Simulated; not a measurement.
**A strain series on BaO (CsCl type): xy shear, engineering strain (angle)**

BaO built on the CsCl prototype, relaxed with r2SCAN, then strained (xy shear, engineering strain (angle); angles, axes as in the cell below) with the atoms relaxed again within the symmetry that is left. Space group Pm-3m (No. 221), cubic; conventional cell a = 3.319 Å, 18.28 Å³ an atom. Ba has 8 O at 2.87 Å; O has 8 Ba at 2.87 Å. Note: simulated data, non-magnetic, for a generated structure that need not be the stable one.

```
Ba O
1.0
     3.31891    0.00000    0.00000
     0.00000    3.31891    0.00000
     0.00000    0.00000    3.31891
Ba O
1 1
Direct
  0.00000 0.00000 0.00000
  0.50000 0.50000 0.50000
```

Gaps are the least over each mesh (PBE 8×8×8, r2SCAN 8×8×8, HSE06 6×6×6 when unstrained) and the special points, which keep their unstrained names; stress is the change from the unstrained cell, compression positive.

| strain (%) | gap, PBE (eV) | gap, r2SCAN (eV) | gap, HSE06 (eV) | edges, HSE06 | xy stress, r2SCAN (GPa) | energy rise, r2SCAN (meV/atom) |
| --- | --- | --- | --- | --- | --- | --- |
| -3.68 | 1.826 | 2.242 | 3.150 | Γ | -0.01 | 0.0 |
| 0.0 | 1.858 | 2.275 | 3.175 | Γ | 0.00 | 0.0 |
| +2.01 | 1.839 | 2.255 | 3.160 | Γ | +0.01 | 0.0 |

**Question.** Estimate the row for a strain of +4.36 %.

**Answer.**

| strain (%) | gap, PBE (eV) | gap, r2SCAN (eV) | gap, HSE06 (eV) | edges, HSE06 | xy stress, r2SCAN (GPa) | energy rise, r2SCAN (meV/atom) |
| --- | --- | --- | --- | --- | --- | --- |
| +4.36 | 1.821 | 2.238 | 3.146 | Γ | 0.00 | 0.0 |

Spin-orbit coupling is left out.

The meshes of the hybrids are coarse, so their gaps aren't converged to the digits shown.

Time and hardware: 15 timed runs behind this (inputs of 2 atoms) took 0.98 s to 2.5 min of wall time each (median 6.6 s), on 2 to 4 threads (processor not recorded). Of these: PBE single point (3 runs), 0.98 to 2.4 s each on 4 threads; PBE band structure, 4.6 s on 2 threads; PBE relaxation, 20 s on 2 threads; HSE06 single point (4 runs), 25 s to 2.5 min each on 2 to 4 threads. The times give a sense of scale, and aren't a controlled comparison. The program was a development build.
